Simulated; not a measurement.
# ZrO2 (Cubic zirconia): optics runs under varied settings

Aim: run 3 optics inputs for ZrO2 (Cubic zirconia) as typed, and read from each log whether it ends well.

The COD entry's cell or inner coordinates are ideal or old and differ from later refinements, so a difference from it is no clean test against experiment.

Computed with an electronic-structure code (plane waves, PAW; the settings change from run to run, as each input shows, unless a step's input says otherwise).

### Step 1. The structure to begin with

The structure is cubic, space group Fm-3m (No. 225). Conventional cell: a = 5.089 Å, b = 5.089 Å, c = 5.089 Å, α = 90.00°, β = 90.00°, γ = 90.00°. Around Zr (site symmetry m-3m) lie 8 O at 2.20 Å. O (site symmetry -43m) has 4 Zr at 2.20 Å in its first shell of neighbours.

Coordinates:

```
Zr O
1.0
     0.00000    2.54471    2.54471
     2.54471    0.00000    2.54471
     2.54471    2.54471    0.00000
Zr O
1 2
Direct
  0.00000 0.00000 0.00000
  0.25000 0.25000 0.25000
  0.75000 0.75000 0.75000
```

Cell and atoms come from an earlier r2SCAN relaxation.

For scale, an earlier run with the standard settings (PBE, 6×6×6, gaussian width 0.1 eV, scissors 0 eV) gave ε∞ 5.92; tallest peak of ε₂: 12.5 at 8.55 eV.

### Step 2. Try 1

Contents of input.yaml:

```yaml
crystal:
  lattice:
    - [0.0, 2.5447136188, 2.5447136188]
    - [2.5447136188, 0.0, 2.5447136188]
    - [2.5447136188, 2.5447136188, 0.0]
  atoms:
    - { symbol: Zr, position: [0.0, 0.0, 0.0] }
    - { symbol: O, position: [0.25, 0.25, 0.25] }
    - { symbol: O, position: [0.75, 0.75, 0.75] }
kpoints:
  mp_grid: { grid: [4, 4, 4] }
hamiltonian:
  xc: lda
scf:
  occupations: { method: fixed }
output:
  optics:
    e_range: [2, 6]
    de: 0.1
    sigma: 0.25
    scissors: 0
    scheme: fermi_dirac
    bands: scf
    kdotp_interpolation: "off"
```

On the command line:

```bash
dft run input.yaml --threads 4 --pin off --max-ram 3686MiB --backend cpu --events-out ev --progress --plain --runs-dir out
```

The log of the run:

```text
Warning: RAYON_NUM_THREADS=4 ignored (pool sized by the plan → 4); use --threads N
Engine: dft, aarch64-unknown-linux-gnu
Pseudopotentials: kind: paw
Pseudopotential: Zr, paw, valence charge 12, recommended cutoff 420 eV (normal), Zr.paw
Pseudopotential: O, paw, valence charge 6, recommended cutoff 420 eV (normal), O.paw
Functional definition: SPW92
  exchange = slater_x
  correlation = pw_c
Crystal: 3 atoms, lattice volume = 32.957 Å³
Basis set: ecut = 420 eV, 645 PW (Γ)
Bands: 16, of which v1, the nominal top of the filled ones, is band 12 counted from 1 (11 counted from 0)
Symmetry: 48 space group operations
Space group: Fm-3m (ITA 225), of the structure as read, at distance tolerance 3.2e-5 Å
k-points: 8 of 64
Non-local potential: Zr, projectors of the file, l = 0: 3, l = 1: 2, l = 2: 2, l = 3: 2
Non-local potential: O, projectors of the file, l = 0: 2, l = 1: 2, l = 2: 1
PAW form: soft (Blöchl's): semilocal exchange-correlation on the pseudo side does not see the compensation charge
PAW frozen core: Zr, regenerated for the run's functional, and the local potential with it (the file was generated under x = pbe(κ = 0.804, μ = 0.2195149727645171), c = pbe(β = 0.06672455060314922))
PAW frozen core: O, regenerated for the run's functional, and the local potential with it (the file was generated under x = pbe(κ = 0.804, μ = 0.2195149727645171), c = pbe(β = 0.06672455060314922))
PAW one-centre angular grid: Zr, 590 points (default); XC on 64 Gauss nodes
PAW one-centre angular grid: O, 110 points (default); XC on 64 Gauss nodes
Initial density: superposition of atomic densities (neutral atoms: chi_scale 0, normalization atom), corrected by the library's trained network
Initial wavefunctions: pseudopotential atomic-orbital guess
Functional: x = slater, c = lda
SCF iter   1: F=—  HF=-5193.533574 eV  |F-HF|=—  |Δ(HF+E_count)|=         —  Δρ=1.68e-2  dr2=8.28e-2  ethr=1.77e-3  ⟨swp⟩=4.0  Hψ=558  notcnv=0  defer=16
preconditioner: auto → none  [insulator: Δε(μ)=3.022 eV  Ē_g=17.057 eV  n_scr=14 (ndim 8)  ℏωp=30.3 eV  f_vac=0.022  ε∞_Penn≈4.2]
SCF iter   2: F=—  HF=-5193.525203 eV  |F-HF|=—  |Δ(HF+E_count)|=   8.37e-3  Δρ=1.32e-2  dr2=4.54e-2  ethr=3.45e-4  ⟨swp⟩=2.0  Hψ=263  notcnv=0  defer=16
SCF iter   3: F=—  HF=-5193.513255 eV  |F-HF|=—  |Δ(HF+E_count)|=   1.19e-2  Δρ=2.42e-3  dr2=8.68e-4  ethr=1.89e-4  ⟨swp⟩=2.0  Hψ=194  notcnv=0  defer=16
SCF iter   4: F=—  HF=-5193.512986 eV  |F-HF|=—  |Δ(HF+E_count)|=   2.69e-4  Δρ=3.41e-4  dr2=1.28e-5  ethr=3.61e-6  ⟨swp⟩=2.4  Hψ=216  notcnv=0  defer=16
SCF iter   5: F=—  HF=-5193.512985 eV  |F-HF|=—  |Δ(HF+E_count)|=   1.82e-6  Δρ=2.30e-5  dr2=4.96e-8  ethr=5.34e-8  ⟨swp⟩=2.9  Hψ=205  notcnv=0
SCF iter   6: F=—  HF=-5193.512989 eV  |F-HF|=—  |Δ(HF+E_count)|=   4.44e-6  Δρ=5.40e-6  dr2=2.83e-9  ethr=2.07e-10  ⟨swp⟩=2.2  Hψ=196  notcnv=0
SCF iter   7: F=—  HF=-5193.512989 eV  |F-HF|=—  |Δ(HF+E_count)|=  3.00e-10  Δρ=2.88e-7  dr2=1.27e-11  ethr=1.18e-11  ⟨swp⟩=2.5  Hψ=195  notcnv=0
SCF iter   8: F=-5193.512989 eV  HF=-5193.512989 eV  |F-HF|=9.09e-13  |Δ(HF+E_count)|=  2.73e-12  Δρ=2.94e-8  dr2=1.15e-13  ethr=1.00e-12  ⟨swp⟩=3.0  Hψ=410  notcnv=0
SCF 1 converged in 8 iterations: F = -5193.512989 eV  dr2 = 1.15e-13
NSCF: frozen V_eff on 1 k-points
SCF converged after 8 iterations
Free energy (F): -5193.512989 eV
Harris-Foulkes:  -5193.512989 eV  (|F-HF|=9.09e-13)
Internal energy: -5193.512989 eV  (E = F + TS)
E sigma→0 (E₀):  -5193.512989 eV
Fermi energy:    11.790583 eV
--- Per-component energies (eV) ---
  E_band       = -67.455502
  E_kinetic    = 684.839272
  E_local      = -1142.888718  (includes V_loc(G=0)·N_el)
  E_nonlocal   = 179.123222
  E_hartree    = 373.404694
  E_xc         = -307.814399
  E_vxc        = -380.105692  (∫ρ·V_xc dr)
  E_paw        = -3142.040687  (= ΣΔE_a)
  E_vpaw       = -155.238100  (= ΣTr[D̂ρ^β])
  E_aug_tail   = 0.005120  (compensation charges beyond the density's cutoff)
  E_ewald      = -1838.705737
  E_core_change = 0.564244  (= ΣΔE_core)
  E_smearing   = -0.000000  (= −TS)
  E_closure    = -0.000000  (closes the sum)
  Σ components = -5193.512989   (vs F -5193.512989, Δ=0.00e0)
--- Band table (eV; the first three rows and the last of 8) ---
  k-point 0: bands = ["-36.0878", "-13.9688", "-13.9688", "-13.9688", "-6.1552", "-3.4781", "6.5092", "6.5092", "6.5092", "11.2474", "11.2474", "11.2474", "15.0387", "15.0387", "18.1664", "21.1872"]
  k-point 1: bands = ["-36.0637", "-14.3394", "-14.0053", "-14.0053", "-5.4483", "-3.9384", "7.0312", "7.0312", "7.9354", "10.1335", "10.4618", "10.4618", "15.7567", "15.7567", "18.5228", "20.5214"]
  k-point 2: bands = ["-36.0394", "-14.6667", "-14.0414", "-14.0414", "-5.1535", "-3.8630", "7.5215", "7.5215", "9.2222", "9.2822", "10.1331", "10.1331", "15.6957", "15.6957", "17.9144", "20.2664"]
  k-point 7: bands = ["-36.0234", "-14.4465", "-14.4465", "-14.1544", "-4.3340", "-4.3340", "6.9618", "7.0581", "9.3901", "9.3901", "10.4043", "11.5871", "16.1320", "16.2836", "18.0996", "18.0996"]
```

Wall time 0.58 s (4 threads of Arm Neoverse V2, shared host); peak memory 0.27 GiB.

optics.tsv begins:

```
# eps_inf(xx yy zz) = 4.905417 4.905417 4.905417
# eps_inf_bands = summed_by_request
# eps_inf_summed_bands(xx yy zz) = 4.905417 4.905417 4.905417
# eps_inf_relative_error = 0.0797
# f_sum_n_eff(xx yy zz) = 8.235355 8.235355 8.235355 of n_electrons = 24.000000
# n_bands = 16
# valid_up_to_ev = 4.012539
# least_direct_gap_ev = 3.660245e0 at k(fractional) = 0.000000 -0.500000 -0.500000, k_point = 6, channel = 0, bands = 11 12 (counted from 0)
```

The dielectric function from optics.tsv (isotropic), cut at 4.0 eV, above which the bands summed leave lines out:

```
E (eV)  ε₂ xx  ε₁ xx
  2.00   0.00   5.38
  2.10   0.01   5.44
  2.20   0.01   5.51
  2.30   0.01   5.59
  2.40   0.02   5.67
  2.50   0.03   5.76
  2.60   0.05   5.87
  2.70   0.07   5.98
  2.80   0.10   6.11
  2.90   0.15   6.25
  3.00   0.21   6.41
  3.10   0.31   6.58
  3.20   0.43   6.75
  3.30   0.60   6.91
  3.40   0.80   7.04
  3.50   1.04   7.13
  3.60   1.27   7.17
  3.70   1.48   7.16
  3.80   1.64   7.12
  3.90   1.74   7.09
  4.00   1.81   7.11
```

### Step 3. Try 2

Edit input.yaml of step 2 so:

```diff
@@ -10,5 +10,5 @@
 kpoints:
-  mp_grid: { grid: [4, 4, 4] }
+  mp_grid: { grid: [6, 6, 6] }
 hamiltonian:
-  xc: lda
+  xc: r2scan
 scf:
@@ -17,8 +17,8 @@
   optics:
-    e_range: [2, 6]
-    de: 0.1
-    sigma: 0.25
-    scissors: 0
-    scheme: fermi_dirac
-    bands: scf
+    e_range: [0, 30]
+    de: 0.05
+    sigma: 0.03
+    scissors: 1.0
+    scheme: gaussian
+    bands: auto
     kdotp_interpolation: "off"
```

On the command line:

```bash
dft run input.yaml --threads 4 --pin off --max-ram 3686MiB --backend cpu --events-out ev --progress --plain --runs-dir out
```

The log of the run:

```text
Warning: RAYON_NUM_THREADS=4 ignored (pool sized by the plan → 4); use --threads N
[... 2 set-up lines as earlier in the session ...]
Pseudopotential: Zr, paw, valence charge 12, recommended cutoff 500 eV (meta_gga), Zr.paw
Pseudopotential: O, paw, valence charge 6, recommended cutoff 500 eV (meta_gga), O.paw
Functional definition: r2SCAN
  parameter k0 = 0.174
  parameter k1 = 0.065
  parameter a1 = 4.9479
  exchange = r2scan_x(k0 = k0, k1 = k1, a1 = a1)
  correlation = r2scan_c
Crystal: 3 atoms, lattice volume = 32.957 Å³
Basis set: ecut = 500 eV, 869 PW (Γ), exchange–correlation on 108×108×108 points (64 copies of the dense FFT grid, shifted against one another)
Bands: 16, of which v1, the nominal top of the filled ones, is band 12 counted from 1 (11 counted from 0)
[... 2 set-up lines as earlier in the session ...]
k-points: 16 of 216
[... 3 set-up lines as earlier in the session ...]
PAW frozen core: Zr, regenerated for the run's functional (the file was generated under x = pbe(κ = 0.804, μ = 0.2195149727645171), c = pbe(β = 0.06672455060314922))
PAW frozen core: O, regenerated for the run's functional (the file was generated under x = pbe(κ = 0.804, μ = 0.2195149727645171), c = pbe(β = 0.06672455060314922))
PAW one-centre angular grid: Zr, 590 points (default); XC on 160 Gauss nodes
PAW one-centre angular grid: O, 302 points (default); XC on 160 Gauss nodes
[... 2 set-up lines as earlier in the session ...]
Functional: x = r2scan, c = r2scan; τ floored in thin density (d = 2e-4 eV/Å³)
SCF iter   1: F=—  HF=-5337.993884 eV  |F-HF|=—  |Δ(HF+E_count)|=         —  Δρ=1.63e-2  dr2=1.08e-1  dr2_τ=1.94e-1  ethr=1.77e-3  ⟨swp⟩=4.0  Hψ=1150  notcnv=0  defer=32
preconditioner: auto → none  [insulator: Δε(μ)=4.236 eV  Ē_g=18.389 eV  n_scr=14 (ndim 8)  ℏωp=30.3 eV  f_vac=0.025  ε∞_Penn≈3.7]
SCF iter   2: F=—  HF=-5338.065365 eV  |F-HF|=—  |Δ(HF+E_count)|=   7.15e-2  Δρ=1.21e-2  dr2=2.71e-2  dr2_τ=1.02e-2  ethr=4.49e-4  ⟨swp⟩=2.0  Hψ=541  notcnv=0  defer=32
SCF iter   3: F=—  HF=-5338.059066 eV  |F-HF|=—  |Δ(HF+E_count)|=   6.30e-3  Δρ=3.32e-3  dr2=1.61e-3  dr2_τ=2.23e-4  ethr=1.13e-4  ⟨swp⟩=2.0  Hψ=397  notcnv=0  defer=32
SCF iter   4: F=—  HF=-5338.059394 eV  |F-HF|=—  |Δ(HF+E_count)|=   3.28e-4  Δρ=8.02e-4  dr2=8.11e-5  dr2_τ=2.04e-5  ethr=6.71e-6  ⟨swp⟩=2.6  Hψ=430  notcnv=0  defer=32
SCF iter   5: F=—  HF=-5338.059405 eV  |F-HF|=—  |Δ(HF+E_count)|=   1.09e-5  Δρ=9.27e-5  dr2=6.88e-7  dr2_τ=2.36e-7  ethr=3.38e-7  ⟨swp⟩=2.2  Hψ=371  notcnv=0  defer=6
SCF iter   6: F=—  HF=-5338.059404 eV  |F-HF|=—  |Δ(HF+E_count)|=   2.98e-7  Δρ=1.15e-5  dr2=1.29e-8  dr2_τ=6.75e-9  ethr=2.87e-9  ⟨swp⟩=2.2  Hψ=426  notcnv=0
SCF iter   7: F=—  HF=-5338.059404 eV  |F-HF|=—  |Δ(HF+E_count)|=   9.11e-9  Δρ=3.44e-6  dr2=4.01e-9  dr2_τ=2.44e-10  ethr=5.37e-11  ⟨swp⟩=2.0  Hψ=437  notcnv=0
SCF iter   8: F=—  HF=-5338.059404 eV  |F-HF|=—  |Δ(HF+E_count)|=  6.02e-10  Δρ=8.13e-7  dr2=2.13e-10  dr2_τ=6.44e-12  ethr=1.67e-11  ⟨swp⟩=2.1  Hψ=321  notcnv=0
SCF iter   9: F=-5338.059404 eV  HF=-5338.059404 eV  |F-HF|=9.09e-13  |Δ(HF+E_count)|=  2.27e-11  Δρ=8.26e-8  dr2=1.86e-12  dr2_τ=2.10e-13  ethr=1.00e-12  ⟨swp⟩=3.8  Hψ=1073  notcnv=0
SCF 1 converged in 9 iterations: F = -5338.059404 eV  dr2 = 1.86e-12
NSCF: frozen V_eff on 16 k-points
NSCF: frozen V_eff on 1 k-points
NSCF: frozen V_eff on 1 k-points
SCF converged after 9 iterations
Free energy (F): -5338.059404 eV
Harris-Foulkes:  -5338.059404 eV  (|F-HF|=9.09e-13)
Internal energy: -5338.059404 eV  (E = F + TS)
E sigma→0 (E₀):  -5338.059404 eV
Fermi energy:    11.843444 eV
--- Per-component energies (eV) ---
  E_band       = -80.386441
  E_kinetic    = 689.417515
  E_local      = -1139.456486  (includes V_loc(G=0)·N_el)
  E_nonlocal   = 169.276012
  E_hartree    = 376.866509
  E_xc         = -305.738920
  E_vxc        = -426.448031  (∫ρ·V_xc dr)
  E_paw        = -3289.491604  (= ΣΔE_a)
  E_vpaw       = -152.707316  (= ΣTr[D̂ρ^β])
  E_aug_tail   = 0.001929  (compensation charges beyond the density's cutoff)
  E_vtau       = 25.796894  (kinetic-family band-sum trace: ∫τ·v_τ [+ j·A + Jᵃ·Aᵃ] dr)
  E_ewald      = -1838.705737
  E_core_change = -0.228623  (= ΣΔE_core)
  E_smearing   = -0.000000  (= −TS)
  E_closure    = -0.000000  (closes the sum)
  Σ components = -5338.059404   (vs F -5338.059404, Δ=0.00e0)
--- Band table (eV; the first three rows and the last of 16) ---
  k-point 0: bands = ["-37.7382", "-14.8273", "-14.8273", "-14.8273", "-7.3537", "-4.8243", "6.5262", "6.5262", "6.5262", "11.2944", "11.2944", "11.2944", "15.7299", "15.7299", "19.0320", "21.8126"]
  k-point 1: bands = ["-37.7260", "-15.0283", "-14.8452", "-14.8452", "-6.9790", "-5.0720", "6.7898", "6.7898", "7.2428", "10.6986", "10.8669", "10.8669", "16.1518", "16.1518", "19.5965", "21.1651"]
  k-point 2: bands = ["-37.7014", "-15.3896", "-14.8808", "-14.8808", "-6.4441", "-5.2842", "7.3264", "7.3264", "8.6220", "9.7576", "10.3092", "10.3092", "16.4605", "16.4605", "18.6665", "20.9575"]
  k-point 15: bands = ["-37.6729", "-15.4779", "-15.1694", "-15.0062", "-5.8066", "-5.3934", "6.4534", "7.8044", "9.0111", "9.8589", "10.4259", "11.6881", "16.5449", "17.0448", "18.4117", "19.0645"]
```

Run time: 3.4 s. Hardware: 4 threads of Arm Neoverse V2, shared host; peak memory 0.4 GiB.

The dielectric function from optics.tsv (isotropic), one row in 31 (narrow peaks fall between the rows):

```
E (eV)  ε₂ xx  ε₁ xx
  5.25   0.00   7.92
  6.80   2.66   8.92
  8.35   7.85  21.76
  9.90  22.41  15.84
 11.45   8.98  -0.07
 13.00   2.31   0.45
 14.55   0.94  -0.36
 16.10   0.33   0.19
 17.65   0.18   0.22
 19.20   0.04   1.39
 20.75   1.10   2.53
 22.30   2.83  -0.73
 23.85   3.67   1.32
 25.40   1.67  -1.31
 26.95   0.37   0.54
 28.50   0.92   1.71
```

Tallest peaks of ε₂: 30.2 at 8.40 eV, 23.5 at 9.15 eV, 26.2 at 10.00 eV.

### Step 4. Try 3

Edit input.yaml of step 3 so:

```diff
@@ -10,5 +10,5 @@
 kpoints:
-  mp_grid: { grid: [6, 6, 6] }
+  mp_grid: { grid: [8, 8, 8] }
 hamiltonian:
-  xc: r2scan
+  xc: lda
 scf:
@@ -17,8 +17,7 @@
   optics:
-    e_range: [0, 30]
-    de: 0.05
-    sigma: 0.03
-    scissors: 1.0
-    scheme: gaussian
+    e_range: [0, 20]
+    de: 0.2
+    sigma: 0.4
+    scissors: 0.6
+    scheme: fermi_dirac
     bands: auto
-    kdotp_interpolation: "off"
```

On the command line:

```bash
dft run input.yaml --threads 4 --pin off --max-ram 3686MiB --backend cpu --events-out ev --progress --plain --runs-dir out
```

The log of the run:

```text
Warning: RAYON_NUM_THREADS=4 ignored (pool sized by the plan → 4); use --threads N
[... 7 set-up lines as earlier in the session ...]
Crystal: 3 atoms, lattice volume = 32.957 Å³
Basis set: ecut = 420 eV, 645 PW (Γ)
Bands: 16, of which v1, the nominal top of the filled ones, is band 12 counted from 1 (11 counted from 0)
[... 2 set-up lines as earlier in the session ...]
k-points: 29 of 512
[... 10 set-up lines as earlier in the session ...]
SCF iter   1: F=—  HF=-5193.534597 eV  |F-HF|=—  |Δ(HF+E_count)|=         —  Δρ=1.68e-2  dr2=8.29e-2  ethr=1.77e-3  ⟨swp⟩=4.0  Hψ=2036  notcnv=0  defer=58
preconditioner: auto → none  [insulator: Δε(μ)=3.022 eV  Ē_g=17.039 eV  n_scr=14 (ndim 8)  ℏωp=30.3 eV  f_vac=0.022  ε∞_Penn≈4.2]
SCF iter   2: F=—  HF=-5193.526143 eV  |F-HF|=—  |Δ(HF+E_count)|=   8.45e-3  Δρ=1.32e-2  dr2=4.55e-2  ethr=3.46e-4  ⟨swp⟩=2.0  Hψ=961  notcnv=0  defer=58
SCF iter   3: F=—  HF=-5193.514180 eV  |F-HF|=—  |Δ(HF+E_count)|=   1.20e-2  Δρ=2.43e-3  dr2=8.63e-4  ethr=1.89e-4  ⟨swp⟩=2.0  Hψ=702  notcnv=0  defer=58
SCF iter   4: F=—  HF=-5193.513921 eV  |F-HF|=—  |Δ(HF+E_count)|=   2.60e-4  Δρ=3.44e-4  dr2=1.40e-5  ethr=3.59e-6  ⟨swp⟩=2.3  Hψ=768  notcnv=0  defer=58
SCF iter   5: F=—  HF=-5193.513920 eV  |F-HF|=—  |Δ(HF+E_count)|=   1.87e-7  Δρ=2.40e-5  dr2=5.87e-8  ethr=5.83e-8  ⟨swp⟩=2.7  Hψ=691  notcnv=0
SCF iter   6: F=—  HF=-5193.513921 eV  |F-HF|=—  |Δ(HF+E_count)|=   3.44e-7  Δρ=5.44e-6  dr2=3.27e-9  ethr=2.44e-10  ⟨swp⟩=2.0  Hψ=765  notcnv=0
SCF iter   7: F=—  HF=-5193.513921 eV  |F-HF|=—  |Δ(HF+E_count)|=  7.37e-11  Δρ=3.50e-7  dr2=2.25e-11  ethr=1.36e-11  ⟨swp⟩=2.7  Hψ=687  notcnv=0
SCF iter   8: F=-5193.513921 eV  HF=-5193.513921 eV  |F-HF|=1.82e-12  |Δ(HF+E_count)|=  9.09e-13  Δρ=3.20e-8  dr2=1.29e-13  ethr=1.00e-12  ⟨swp⟩=3.4  Hψ=1383  notcnv=0
SCF 1 converged in 8 iterations: F = -5193.513921 eV  dr2 = 1.29e-13
NSCF: frozen V_eff on 29 k-points
Optics k sum: 0 of 29 k-points
[...]
output.optics: what the bands over the 60 summed would add to eps1, eps2 and the energy-loss function is held between a lower and an upper bound (4 Lanczos steps). eps1, eps2 and their loss function (loss_summed_bands) are given on every row as the summed bands alone make them. Along an axis, on a row where the two bounds hold the loss function to about 1 % of the greater of itself and 0.5 % of |1/eps|, its cell (loss_completed) is given, with the completed eps1 and eps2 that it is formed of (a cell that is left empty reads nan in the table and null in the record). The two bounds hold it so along every axis on all 101 rows up to 20.000 eV. The run works to bound the rows up to 41.194 eV and no higher ones: a peak of the loss function over that energy may be left empty with no warning. To have the run work for it, set output.optics.bands.spectra_wanted_up_to to a higher energy. perfect_screening_sum, loss_f_sum_n_eff and, beside carriers, perfect_screening_limit are those of loss_summed_bands: over the bounded function the two sums would run over rows that are not all bounded, and lack what the bands left out lay past the top of the energy grid. Bounded is said of the bands left out alone, which are those that the basis at basis.ecutwfc holds: it says nothing of that cutoff, of the k-point mesh, of what the sum inside its cells errs by (eps2_relative_error), of the factors of all_electron_strengths, nor of how far the SCF is converged. The bands left out are taken at the k-points, and what their mean over the points' cells stands off that by is in neither bound: the run's estimate of it, which the test of a row counts in, is 0.01 % of |eps| at the most among the values given; where the mean stood off by over 0.5 % the points' spread read 0.1 to 3 times that
SCF converged after 8 iterations
Free energy (F): -5193.513921 eV
Harris-Foulkes:  -5193.513921 eV  (|F-HF|=1.82e-12)
Internal energy: -5193.513921 eV  (E = F + TS)
E sigma→0 (E₀):  -5193.513921 eV
Fermi energy:    11.790486 eV
--- Per-component energies (eV) ---
  E_band       = -67.456353
  E_kinetic    = 684.828326
  E_local      = -1142.887872  (includes V_loc(G=0)·N_el)
  E_nonlocal   = 179.132855
  E_hartree    = 373.404305
  E_xc         = -307.812315
  E_vxc        = -380.102929  (∫ρ·V_xc dr)
  E_paw        = -3142.042847  (= ΣΔE_a)
  E_vpaw       = -155.240470  (= ΣTr[D̂ρ^β])
  E_aug_tail   = 0.005120  (compensation charges beyond the density's cutoff)
  E_ewald      = -1838.705737
  E_core_change = 0.564244  (= ΣΔE_core)
  E_smearing   = -0.000000  (= −TS)
  E_closure    = 0.000000  (closes the sum)
  Σ components = -5193.513921   (vs F -5193.513921, Δ=0.00e0)
--- Band table (eV; the first three rows and the last of 29) ---
  k-point 0: bands = ["-36.0877", "-13.9686", "-13.9686", "-13.9686", "-6.1553", "-3.4782", "6.5091", "6.5091", "6.5091", "11.2473", "11.2473", "11.2473", "15.0388", "15.0388", "18.1664", "21.1872"]
  k-point 1: bands = ["-36.0806", "-14.0826", "-13.9794", "-13.9794", "-5.9315", "-3.6434", "6.6605", "6.6605", "6.9360", "10.8745", "10.9594", "10.9594", "15.3352", "15.3352", "18.6396", "20.6496"]
  k-point 2: bands = ["-36.0635", "-14.3392", "-14.0052", "-14.0052", "-5.4484", "-3.9385", "7.0312", "7.0312", "7.9353", "10.1334", "10.4618", "10.4618", "15.7568", "15.7568", "18.5228", "20.5215"]
  k-point 28: bands = ["-36.0232", "-14.4463", "-14.4463", "-14.1543", "-4.3341", "-4.3341", "6.9617", "7.0580", "9.3900", "9.3900", "10.4042", "11.5870", "16.1321", "16.2837", "18.0997", "18.0997"]
```

Wall time 3.9 s (4 threads of Arm Neoverse V2, shared host); peak memory 0.53 GiB.

From the head of optics.tsv:

```
# eps_inf(xx yy zz) = 5.733377 5.733377 5.733377
# eps_inf_bands = all
# eps_inf_summed_bands(xx yy zz) = 5.719471 5.719471 5.719471
# eps_inf_completed(xx yy zz) = 5.733377 5.733377 5.733377
# eps2_relative_error = 0.0033
# eps_inf_relative_error = 0.0037
# f_sum_n_eff(xx yy zz) = 20.004098 20.004098 20.004098 of n_electrons = 24.000000
# n_bands = 60
# n_bands_set_by = photon_energy
# valid_up_to_ev = 58.762601
# least_direct_gap_ev = 3.660391e0 at k(fractional) = 0.000000 -0.500000 -0.500000, k_point = 20, channel = 0, bands = 11 12 (counted from 0)
```

The dielectric function from optics.tsv (isotropic), one row in 6 (narrow peaks fall between the rows):

```csv
E (eV),ε₂ xx,ε₁ xx
2.00,0.01,6.10
3.20,0.14,6.97
4.40,1.69,8.53
5.60,4.21,8.04
6.80,5.98,7.45
8.00,9.53,5.32
9.20,9.15,-0.82
10.40,4.94,-2.21
11.60,3.08,-2.05
12.80,1.36,-1.42
14.00,0.59,-0.12
15.20,0.85,0.66
16.40,0.98,0.78
17.60,0.71,1.16
18.80,1.25,1.86
20.00,2.12,1.58
```

Tallest peaks of ε₂: 10.4 at 8.60 eV.

### Step 5. Summary

```tsv
try	settings	ended	result	time
1	LDA, 4×4×4, fermi-dirac width 0.25 eV, scissors 0 eV	converged	ε∞ 4.91; tallest peak of ε₂: not reached: the spectrum is complete only to 4.0 eV	0.58 s
2	r2SCAN, 6×6×6, gaussian width 0.03 eV, scissors 1 eV	converged	ε∞ 4.88; tallest peak of ε₂: 30.2 at 8.40 eV (peaks narrower than the grid or mesh resolves)	3.4 s
3	LDA, 8×8×8, fermi-dirac width 0.4 eV, scissors 0.6 eV	converged	ε∞ 5.73; tallest peak of ε₂: 10.4 at 8.60 eV	3.9 s
```

**Reading.** 3 converged. Among the runs without a faulty setting ε∞ spans 4.88 (r2SCAN, scissors 1 eV) to 5.73 (LDA, scissors 0.6 eV); meshes, bands summed and other settings differ too, as the inputs show. These values shouldn't be quoted for the material: the settings weren't chosen for accuracy.
